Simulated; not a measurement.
# ScC (zincblende): a single-point run

The task is a single-point run on ScC (zincblende). The structure is shown as the input types it.

Computed with an electronic-structure code (DFT PBE, scalar-relativistic, plane waves, PAW, unless a step's input says otherwise).

## 1. The starting structure

It takes space group F-43m (No. 216, cubic). Conventional cell: a = 5.078 Å, b = 5.078 Å, c = 5.078 Å, α = 90.00°, β = 90.00°, γ = 90.00°. Sc (site symmetry -43m) is surrounded by 4 C at 2.20 Å. C (site symmetry -43m) has 4 Sc at 2.20 Å in its first shell of neighbours.

Coordinates:

```xyz
2
Lattice="0.0000 2.5389 2.5389 2.5389 0.0000 2.5389 2.5389 2.5389 0.0000" Properties=species:S:1:pos:R:3 pbc="T T T"
Sc    0.0000    0.0000    0.0000
C     1.2694    1.2694    1.2694
```

## 2. Running it

input.yaml

```yaml
crystal:
  lattice:
    - [0.0, 2.5388751442, 2.5388751442]
    - [2.5388751442, 0.0, 2.5388751442]
    - [2.5388751442, 2.5388751442, 0.0]
  atoms:
    - { symbol: Sc, position: [0.0, 0.0, 0.0] }
    - { symbol: C, position: [0.25, 0.25, 0.25] }
basis:
  ecutwfc: 420
  ecutrho_ratio: 4
kpoints:
  mp_grid: { grid: [1, 1, 1] }
hamiltonian:
  xc: pbe
scf:
  occupations: { method: gaussian, width: 0.05 }
  max_iter: 100
output:
  forces: true
  stress: true
```

On the command line:

```console
$ dft run input.yaml --threads 2 --pin off --max-ram 2662MiB --backend cpu --events-out ev --progress --plain --runs-dir out
```

What happens when this is run?

The run converged and reported no error. It gives a pressure of -19 GPa, which is large.

In the input, kpoints.mp_grid.grid is [1, 1, 1]. One k-point can't sample the Brillouin zone of so small a cell.

The test: set kpoints.mp_grid.grid to [12, 12, 12].

Run times: of two timed runs behind this (inputs of 2 atoms), the shorter needed 0.28 s of wall time and the longer 1.1 s, on 2 threads of Arm Neoverse V2. Among them: PBE single point, 1.1 s. The hosts were shared with other jobs. The program was a development build.
